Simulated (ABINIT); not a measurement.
Write the native input for ABINIT 10.8.3 (patched build) that does the following.

- Task: single point
- Functional: PBE
- Potentials or basis: JTH PAW PBE v2.0
- Cutoff: 544 eV
- k mesh: 9 × 9 × 9
- Occupations: fermi-dirac, width 0.05 eV
- Spin: no spin polarisation
- Fine-grid cutoff: 1088.46 eV

The system is AgAu.

```xyz
2
Lattice="0.0000 2.5838 2.5838 2.5838 0.0000 2.5838 2.5838 2.5838 0.0000" Properties=species:S:1:pos:R:3 pbc="T T T"
Ag    2.5864    2.5671    2.5398
Au    0.0315    0.0802    0.0192
```

The cell was built by a generator and needn't be a form met in nature.

The cell isn't the ideal one: atoms moved at random, drawn with an rms of 0.05 Å.

The input as run:

run.abi

```
# Pseudopotentials
pp_dirpath "./"
pseudos "Ag.GGA_PBE-JTH.xml, Au.GGA_PBE-JTH.xml"

# Structure
acell 3.6540126594 3.6540126594 3.6540126594 Angstrom
rprim
     0.0000000000     0.7071067812     0.7071067812
     0.7071067812     0.0000000000     0.7071067812
     0.7071067812     0.7071067812     0.0000000000
ntypat 2
znucl 47 79
natom 2
typat 1 2
xcart
     4.8875821308     4.8511235240     4.7994359907
     0.0594460342     0.1514933965     0.0362388883
chkprim 0
chksymtnons 0
tolsym 1.0e-6

# Plane-wave basis
ecut 20.0
pawecutdg 40.0
pawxcdev 0
pawovlp 30

# k points
kptopt 1
ngkpt 9 9 9
nshiftk 1
shiftk 0.0 0.0 0.0

# Exchange and correlation
ixc 11

# Bands and occupations
nband 15
occopt 3
tsmear 0.00183747

# SCF cycle
nstep 100
tolvrs 1.0e-9

# Output
iomode 3
prtwf 0
prteig 0
prtebands 0
enunit 2
prtden 1
prtvha 1
prtvclmb 1
prtpot 1
```

Potentials or basis: JTH PAW PBE v2.0.

The run is started by

```bash
$ abinit run.abi > log 2>&1
```

It gave:

| Quantity | Value |
| --- | --- |
| Pressure | 28.7 GPa |
| Largest force | 1.568 eV/Å |
| Band gap on the k mesh | none (metal or under the smearing width) |

Caveat: the atomic spheres overlap.

Run time: 8.2 min on 1 thread of Arm Neoverse V1 (shared host), peak memory 0.3 GiB.
